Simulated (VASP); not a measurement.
# Th2N3: X-ray absorption with a core hole

Wanted: the near-edge structure of Th2N3. The cell has space group P-3m1. The start is a cell from a database of measured crystal structures.

Program: VASP 6.6.1. Level of theory: LDA; plane waves and PAW (N, Th, N), in the first sound run; inputs show where later runs differ. Results are calculated unless marked as measured.

## Step 1: The starting structure

Symmetry: P-3m1, No. 164, trigonal system. The conventional cell has a = 3.885 Å, b = 3.885 Å, c = 6.185 Å, α = 90.00°, β = 90.00°, γ = 120.00°. Nearest to N lie 4 Th at 2.34 to 2.52 Å. Th has 7 N at 2.34 to 2.70 Å nearest. Nearest to N lie 6 Th at 2.70 Å. Farther neighbours and most contacts between anions are not listed.

## Step 2: Supercell without a hole

The cell without a hole gives, with ICORELEVEL = 1, the Kohn-Sham core levels of the initial state. It is a supercell, which puts a hole 6.2 Å from its nearest image.

Contents of INCAR:

```
SYSTEM = Th2N3
PREC = Accurate
ENCUT = 400
EDIFF = 1E-05
NELM = 100
ISMEAR = 0
SIGMA = 0.05
LREAL = .FALSE.
ALGO = Normal
GGA = CA
NBANDS = 98
LASPH = .TRUE.
LWAVE = .FALSE.
LCHARG = .FALSE.
KPAR = 2
NCORE = 4
ICORELEVEL = 1
```

Contents of POSCAR:

```
Th2N3
1.0
    7.7710000000      0.0000000000      0.0000000000
   -3.8855000000      6.7298834128      0.0000000000
    0.0000000000      0.0000000000      6.1846000000
N Th N
1 8 11
Direct
    0.3333333334      0.1666666666      0.3502700000
    0.3333333334      0.1666666666      0.7583200000
    0.3333333333      0.6666666666      0.7583200000
    0.8333333334      0.1666666666      0.7583200000
    0.8333333334      0.6666666666      0.7583200000
    0.1666666666      0.3333333334      0.2416800000
    0.1666666666      0.8333333334      0.2416800000
    0.6666666667      0.3333333334      0.2416800000
    0.6666666666      0.8333333334      0.2416800000
    0.3333333333      0.6666666666      0.3502700000
    0.8333333334      0.1666666666      0.3502700000
    0.8333333334      0.6666666666      0.3502700000
    0.1666666666      0.3333333334      0.6497300000
    0.1666666666      0.8333333334      0.6497300000
    0.6666666667      0.3333333334      0.6497300000
    0.6666666666      0.8333333334      0.6497300000
    0.0000000000      0.0000000000      0.0000000000
    0.0000000000      0.5000000000      0.0000000000
    0.5000000000      0.0000000000      0.0000000000
    0.5000000000      0.5000000000      0.0000000000
```

Contents of KPOINTS:

```
Automatic mesh
0
Gamma
3 3 3
0 0 0
```

PAW data sets: N, Th and N (PBE family, release 64).

Command:

```bash
$ mpirun -np 8 vasp_std
```

What it wrote:

```text
[banner, memory and clock lines left out]
running    8 mpi-ranks, on    1 nodes
 distrk:  each k-point on    4 cores,    2 groups
 distr:  one band on    4 cores,    1 groups

 POSCAR found type information on POSCAR N ThN
 POSCAR found :  3 types and      20 ions
|                                                                             |
|               ----> ADVICE to this user running VASP <----                  |
|                                                                             |
|     You have a (more or less) 'large supercell' and for larger cells it     |
|     might be more efficient to use real-space projection operators.         |
|     Therefore, try LREAL= Auto in the INCAR file.                           |
|     Mind: For very accurate calculation, you might also keep the            |
|     reciprocal projection scheme (i.e. LREAL=.FALSE.).                      |
|                                                                             |

|                                                                             |
|               ----> ADVICE to this user running VASP <----                  |
|                                                                             |
|     You enforced a specific xc type in the INCAR file but a different       |
|     [... a line on the potential file left out ...]
|     I HOPE YOU KNOW WHAT YOU ARE DOING!                                     |
|                                                                             |

 LDA part: xc-table for (Slater(with rela. corr.)+CA(PZ))
 , standard interpolation
 POSCAR, INCAR and KPOINTS ok, starting setup
 FFT: planning ... GRIDC
 FFT: planning ... GRID_SOFT
 FFT: planning ... GRID
 WAVECAR not read
 entering main loop
       N       E                     dE             d eps       ncg     rms          rms(c)
DAV:   1     0.175478363929E+04    0.17548E+04   -0.56300E+04  1372   0.127E+03
DAV:   2     0.154669681333E+03   -0.16001E+04   -0.15559E+04  1708   0.392E+02
DAV:   3    -0.214821047281E+03   -0.36949E+03   -0.36382E+03  1936   0.164E+02
DAV:   4    -0.239312387886E+03   -0.24491E+02   -0.24049E+02  1960   0.514E+01
DAV:   5    -0.240891982822E+03   -0.15796E+01   -0.15747E+01  2328   0.107E+01    0.103E+02
DAV:   6    -0.204446857804E+03    0.36445E+02   -0.23992E+02  1660   0.414E+01    0.881E+01
DAV:   7    -0.205400398485E+03   -0.95354E+00   -0.42334E+01  2024   0.216E+01    0.700E+01
DAV:   8    -0.208878991878E+03   -0.34786E+01   -0.38404E+01  1832   0.148E+01    0.260E+01
DAV:   9    -0.204638635952E+03    0.42404E+01   -0.22274E+01  1840   0.121E+01    0.502E+00
DAV:  10    -0.204838831532E+03   -0.20020E+00   -0.28841E+00  1976   0.453E+00    0.409E+00
DAV:  11    -0.204840496093E+03   -0.16646E-02   -0.15884E-01  2160   0.100E+00    0.373E+00
DAV:  12    -0.204825812139E+03    0.14684E-01   -0.33115E-02  1984   0.506E-01    0.336E+00
DAV:  13    -0.204802700594E+03    0.23112E-01   -0.82679E-02  1992   0.744E-01    0.990E-01
DAV:  14    -0.204803002671E+03   -0.30208E-03   -0.11304E-02  2112   0.284E-01    0.821E-01
DAV:  15    -0.204802654989E+03    0.34768E-03   -0.22525E-03  2048   0.129E-01    0.789E-01
DAV:  16    -0.204801826901E+03    0.82809E-03   -0.67279E-04  1856   0.632E-02    0.723E-01
DAV:  17    -0.204800548566E+03    0.12783E-02   -0.12696E-03  1640   0.813E-02    0.553E-01
DAV:  18    -0.204798991400E+03    0.15572E-02   -0.32114E-03  1792   0.153E-01    0.232E-01
DAV:  19    -0.204798824845E+03    0.16655E-03   -0.47738E-04  1920   0.586E-02    0.179E-01
DAV:  20    -0.204798766330E+03    0.58515E-04   -0.66486E-05  1480   0.251E-02    0.137E-01
DAV:  21    -0.204798670225E+03    0.96105E-04   -0.24926E-04  1888   0.409E-02    0.713E-02
DAV:  22    -0.204798637070E+03    0.33156E-04   -0.21142E-04  1624   0.366E-02    0.182E-02
DAV:  23    -0.204798637909E+03   -0.83927E-06   -0.10238E-05   840   0.122E-02
   1 F= -.20479864E+03 E0= -.20478201E+03  d E =-.332584E-01
```

Wall time 61 s (8 MPI ranks of AMD EPYC 7R13 (Zen 3), shared host); peak memory 1.5 GiB; 7.5 min of CPU time.

The logs omit lines about the potential files and the build; timing stands in the text.

OUTCAR, selected parts (step 2):

```text
ion  position               nearest neighbor table
   1  0.333  0.167  0.350-   7 2.34   8 2.34   6 2.34   2 2.52
   2  0.333  0.167  0.758-  14 2.34  15 2.34  13 2.34   1 2.52  19 2.70  20 2.70  17 2.70   7 3.74
                             8 3.74   6 3.74
   3  0.333  0.667  0.758-  13 2.34  16 2.34  14 2.34  10 2.52  18 2.70  20 2.70  19 2.70   6 3.74
                             9 3.74   7 3.74
   4  0.833  0.167  0.758-  16 2.34  13 2.34  15 2.34  11 2.52  17 2.70  18 2.70  19 2.70   9 3.74
                             6 3.74   8 3.74
   5  0.833  0.667  0.758-  15 2.34  14 2.34  16 2.34  12 2.52  18 2.70  17 2.70  20 2.70   8 3.74
                             7 3.74   9 3.74
   6  0.167  0.333  0.242-  10 2.34  11 2.34   1 2.34  13 2.52  18 2.70  17 2.70  20 2.70   3 3.74
                             4 3.74   2 3.74
   7  0.167  0.833  0.242-   1 2.34  12 2.34  10 2.34  14 2.52  17 2.70  18 2.70  19 2.70   2 3.74
                             5 3.74   3 3.74
   8  0.667  0.333  0.242-  12 2.34   1 2.34  11 2.34  15 2.52  18 2.70  20 2.70  19 2.70   5 3.74
                             2 3.74   4 3.74
   9  0.667  0.833  0.242-  11 2.34  10 2.34  12 2.34  16 2.52  19 2.70  20 2.70  17 2.70   4 3.74
                             3 3.74   5 3.74
  10  0.333  0.667  0.350-   6 2.34   9 2.34   7 2.34   3 2.52
  11  0.833  0.167  0.350-   9 2.34   6 2.34   8 2.34   4 2.52
  12  0.833  0.667  0.350-   8 2.34   7 2.34   9 2.34   5 2.52
  13  0.167  0.333  0.650-   3 2.34   4 2.34   2 2.34   6 2.52
  14  0.167  0.833  0.650-   2 2.34   5 2.34   3 2.34   7 2.52
  15  0.667  0.333  0.650-   5 2.34   2 2.34   4 2.34   8 2.52
  16  0.667  0.833  0.650-   4 2.34   3 2.34   5 2.34   9 2.52
  17  0.000  0.000  0.000-   4 2.70   7 2.70   6 2.70   5 2.70   2 2.70   9 2.70
  18  0.000  0.500  0.000-   5 2.70   6 2.70   3 2.70   8 2.70   7 2.70   4 2.70
  19  0.500  0.000  0.000-   2 2.70   9 2.70   8 2.70   3 2.70   4 2.70   7 2.70
  20  0.500  0.500  0.000-   3 2.70   8 2.70   2 2.70   9 2.70   5 2.70   6 2.70

  LATTYP: Found a hexagonal cell.
 ALAT       =     7.7710000000
 C/A-ratio  =     0.7958563891

 Subroutine GETGRP returns: Found  6 space group operations
 (whereof  2 operations were pure point group operations)

The static configuration has the point symmetry C_1h.
 The point group associated with its full space group is C_3v.

 Found      7 irreducible k-points:

   k-points           NKPTS =      7   k-points in BZ     NKDIM =      7   number of bands    NBANDS=     98

   dimension x,y,z NGX =    54 NGY =   54 NGZ =   40
   dimension x,y,z NGXF=   108 NGYF=  108 NGZF=   80

   ENCUT  =  400.0 eV  29.40 Ry    5.42 a.u.  12.67 12.67 10.09*2*pi/ulx,y,z

   NELECT =     156.0000    total number of electrons

 k-points in reciprocal lattice and weights: Automatic mesh
   0.00000000  0.00000000  0.00000000       0.037
   0.33333333  0.00000000  0.00000000       0.222
   0.33333333  0.33333333  0.00000000       0.074
   0.00000000  0.00000000  0.33333333       0.074
   0.33333333  0.00000000  0.33333333       0.222
   0.00000000  0.33333333  0.33333333       0.222
   0.33333333  0.33333333  0.33333333       0.148

 the core state eigenenergies are
   1-  1s   -369.0597
   2-  1s-109980.0224  2s -20377.8118  2p -17039.4095  3s  -5096.3484  3p  -4164.9300
       3d  -3332.6581  4s  -1270.3277  4p   -965.9624  4d   -651.3030  4f   -314.4069
       5s   -267.8944  5p   -175.2177  5d    -75.6630
   3-  1s-109980.0224  2s -20377.8118  2p -17039.4095  3s  -5096.3484  3p  -4164.9300
       3d  -3332.6581  4s  -1270.3276  4p   -965.9623  4d   -651.3030  4f   -314.4069
       5s   -267.8943  5p   -175.2176  5d    -75.6630
   4-  1s-109980.0224  2s -20377.8118  2p -17039.4095  3s  -5096.3484  3p  -4164.9300
       3d  -3332.6581  4s  -1270.3276  4p   -965.9623  4d   -651.3030  4f   -314.4069
       5s   -267.8943  5p   -175.2176  5d    -75.6630
   5-  1s-109980.0224  2s -20377.8118  2p -17039.4095  3s  -5096.3484  3p  -4164.9300
       3d  -3332.6581  4s  -1270.3276  4p   -965.9623  4d   -651.3030  4f   -314.4069
       5s   -267.8943  5p   -175.2176  5d    -75.6630
   6-  1s-109980.0224  2s -20377.8118  2p -17039.4095  3s  -5096.3484  3p  -4164.9300
       3d  -3332.6581  4s  -1270.3277  4p   -965.9624  4d   -651.3030  4f   -314.4069
       5s   -267.8944  5p   -175.2176  5d    -75.6630
   7-  1s-109980.0224  2s -20377.8118  2p -17039.4095  3s  -5096.3484  3p  -4164.9300
       3d  -3332.6581  4s  -1270.3277  4p   -965.9624  4d   -651.3030  4f   -314.4069
       5s   -267.8944  5p   -175.2176  5d    -75.6630
   8-  1s-109980.0224  2s -20377.8118  2p -17039.4095  3s  -5096.3484  3p  -4164.9300
       3d  -3332.6581  4s  -1270.3277  4p   -965.9624  4d   -651.3030  4f   -314.4069
       5s   -267.8944  5p   -175.2176  5d    -75.6630
   9-  1s-109980.0224  2s -20377.8118  2p -17039.4094  3s  -5096.3484  3p  -4164.9300
       3d  -3332.6580  4s  -1270.3276  4p   -965.9623  4d   -651.3030  4f   -314.4069
       5s   -267.8943  5p   -175.2176  5d    -75.6630
  10-  1s   -369.0598
  11-  1s   -369.0598
  12-  1s   -369.0598
  13-  1s   -369.0599
  14-  1s   -369.0599
  15-  1s   -369.0599
  16-  1s   -369.0597
  17-  1s   -369.2658
  18-  1s   -369.2659
  19-  1s   -369.2658
  20-  1s   -369.2658

 E-fermi :   5.7331

 k-point     1 :       0.0000    0.0000    0.0000
  band No.  band energies     occupation
    ...
     76       5.3951      2.00000
     77       5.5832      1.99998
     78       5.5832      1.99998
     79       5.5832      1.99998
     80       5.6935      1.73812
     81       8.1014      0.00000
     82       8.1014      0.00000
     83       8.1014      0.00000
     84       8.5889      0.00000
     85       8.7849      0.00000
    ...

 k-point     2 :       0.3333    0.0000    0.0000
  band No.  band energies     occupation
    ...
     76       5.4542      2.00000
     77       5.5090      2.00000
     78       5.5260      2.00000
     79       5.7244      1.19468
     80       5.7244      1.19448
     81       8.3081      0.00000
     82       8.4126      0.00000
     83       8.4126      0.00000
     84       8.6400      0.00000
     85       8.9975      0.00000
    ...

 k-point     3 :       0.3333    0.3333    0.0000
  band No.  band energies     occupation
    ...
     75       5.1115      2.00000
     76       5.1116      2.00000
     77       5.6380      1.99290
     78       5.6380      1.99289
     79       5.6380      1.99289
     80       6.2052      0.00000
     81       8.4167      0.00000
     82       8.5017      0.00000
     83       8.5017      0.00000
     84       8.5017      0.00000
    ...

  Total      -15.6993893    -15.6993893    -23.4707283      0.0000000      0.0000000      0.0000000
  in kB      -77.7673454    -77.7673454   -116.2628813      0.0000000      0.0000000      0.0000000
  external PRESSURE =     -90.5991907 kB  Pullay stress =       0.0000000 kB

  energy-cutoff  :      400.00
  volume of cell :      323.44
      direct lattice vectors                 reciprocal lattice vectors
     7.771000000  0.000000000  0.000000000     0.128683567  0.074295492  0.000000000
    -3.885500000  6.729883413  0.000000000     0.000000000  0.148590984  0.000000000
     0.000000000  0.000000000  6.184600000     0.000000000  0.000000000  0.161691945

 POSITION                                       TOTAL-FORCE (eV/Angst)
 -----------------------------------------------------------------------------------
      1.94275      1.12165      2.16628         0.000000      0.000000      0.309254
      1.94275      1.12165      4.68991         0.000000      0.000000     -0.778322
     -0.00000      4.48659      4.68991        -0.000096     -0.000055     -0.778369
      5.82825      1.12165      4.68991         0.000000      0.000111     -0.778369
      3.88550      4.48659      4.68991         0.000096     -0.000055     -0.778369
     -0.00000      2.24329      1.49469         0.000045     -0.000026      0.778384
     -1.94275      5.60824      1.49469         0.000000      0.000052      0.778384
      3.88550      2.24329      1.49469        -0.000045     -0.000026      0.778384
      1.94275      5.60824      1.49469         0.000000      0.000000      0.778294
     -0.00000      4.48659      2.16628         0.000011      0.000006      0.309220
      5.82825      1.12165      2.16628         0.000000     -0.000012      0.309220
      3.88550      4.48659      2.16628        -0.000011      0.000006      0.309220
     -0.00000      2.24329      4.01832         0.000033     -0.000019     -0.309205
     -1.94275      5.60824      4.01832         0.000000      0.000038     -0.309205
      3.88550      2.24329      4.01832        -0.000033     -0.000019     -0.309205
      1.94275      5.60824      4.01832         0.000000      0.000000     -0.309271
      0.00000      0.00000      0.00000         0.000026      0.000015     -0.000014
     -1.94275      3.36494      0.00000         0.000000      0.000000     -0.000007
      3.88550      0.00000      0.00000        -0.000026      0.000015     -0.000014
      1.94275      3.36494      0.00000         0.000000     -0.000030     -0.000014
 -----------------------------------------------------------------------------------
    total drift:                                0.000009     -0.000005      0.000087

  FREE ENERGIE OF THE ION-ELECTRON SYSTEM (eV)
  ---------------------------------------------------
  free  energy   TOTEN  =      -204.7986379089 eV

  energy  without entropy=     -204.7653795106  energy(sigma->0) =     -204.78200871

[... 3 further parts left out ...]
```

The k-mesh is coarse for a metal. These are scalar-relativistic Kohn-Sham levels of the ground state, with no core hole, so they are not binding energies. The PAW data sets were made with PBE, a small mismatch for LDA.

Numbers from this step:

```yaml
free_energy_toten: -204.7986 eV
energy_at_zero_smearing: -204.7820 eV
fermi_energy: 5.733 eV
pressure: -9.060 GPa
```

The two shallowest core shells; atoms whose shallowest level rounds to another's at 0.01 eV are left out. Core levels, by row:

```
atom  shell  level below the Fermi level (eV)
  N1     1s                             374.8
 Th2     5p                               181
 Th2     5d                              81.4
 N17     1s                               375
```

(Part 1 of 3 ends here.)

[Lines on the potential files, build, host, timing and source positions are cut from VASP's logs without a mark.]

[Logs are printed without paths, hosts, clocks, repeated set-up lines and the standing remarks that a program may print on its own settings, such as how far it seeks lower states.]

[Hosts, paths, dates, database ids (printed as entryN), source tags and the programs' standing remarks are cut or masked in the printed files.]
